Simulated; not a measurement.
# A decomposition energy, worked out: SnPbO3

Method: DFT PBE, scalar-relativistic, plane waves, PAW. Settings: cutoff 420 eV, Γ-centred meshes spaced at most about 0.3 Å⁻¹ (2π included), Gaussian smearing. No spin polarisation.

The zero of energy is the elements' standard structures at the same level (O₂ as a molecule); no fitted shifts are applied. The references include grey tin.

All energies are static (0 K, no zero-point motion). These runs have no spin–orbit coupling, which can matter for Pb.

A trial structure of SnPbO3 (reached from: CsTlF3 type (Fm-3m), changed on relaxing; relaxed: space group Pm-3m (No. 221), a = 4.123 Å) has a formation energy of -1.315 eV/atom. At its composition the lowest mixture among the elements and 15 reference phases computed alike (others may be missing) consists of these:

```
             phase             source  ΔE_f (eV/atom)
   SnO2 (P4_2/mnm)  Materials Project          -1.612
SnPb2O4 (P4_2/mbc)  Materials Project          -1.355
```

**Question.** Write the balanced decomposition and find its energy per atom, per formula unit and per mole of formula units.

**Answer.** Balancing Sn, Pb and O gives 2 SnPbO3 → SnO2 + SnPb2O4. The left side holds 10 atoms, and the products take 3/10 (SnO2) and 7/10 (SnPb2O4) of them. The mixture therefore lies at 3/10 × (-1.612) + 7/10 × (-1.355) = -1.432 eV/atom. The reaction energy is -1.432 − (-1.315) = -0.117 eV/atom. Times 5 atoms that is -0.585 eV per SnPbO3, and times 96.485 it is -56 kJ per mole of SnPbO3. Decomposition is downhill, so the trial structure is unstable against this mixture.
